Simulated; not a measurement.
This run works on a generated trial structure, not on a known crystal.

Input and command of a plane-wave DFT calculation:

```yaml
crystal:
  lattice:
    - [4.6043493964, 0.0, 0.0]
    - [-2.3021746982, 3.9874835452, 0.0]
    - [0.0, 0.0, 4.8850999438]
  atoms:
    - { symbol: Ga, position: [0.3333333333, 0.6666666667, 0.0] }
    - { symbol: Ga, position: [0.6666666667, 0.3333333333, 0.0] }
    - { symbol: Pt, position: [0.3333333333, 0.6666666667, 0.5] }
    - { symbol: Pt, position: [0.6666666667, 0.3333333333, 0.5] }
basis:
  ecutwfc: 420
kpoints:
  mp_grid: { grid: [12, 12, 10] }
hamiltonian:
  xc: pbe
scf:
  occupations: { method: gaussian, width: 0.1 }
output:
  forces: true
  stress: true
  eigenvalues: true
relax:
  adjacent_minimum: "off"
  f_tol: 0.01
  max_steps: 80
  cell: { stress_tol: 0.05 }
```

```bash
dft run input.yaml --threads 1 --pin off --max-ram 2560MiB --backend cpu --events-out ev --progress --plain --runs-dir out
```

Processor: Intel(R) Xeon(R) Processor @ 2.50GHz (Skylake/Cascade Lake), 1 thread, on a host shared with other jobs.

Problem. How long does it run, and how much memory does it take?

Solution. About 3.1 min, peak memory 0.59 GiB. It solves 38 bands at 114 k points (after reduction by symmetry) with about 1739 plane waves (on the last cell), in 22 SCF iterations over 4 ionic steps.
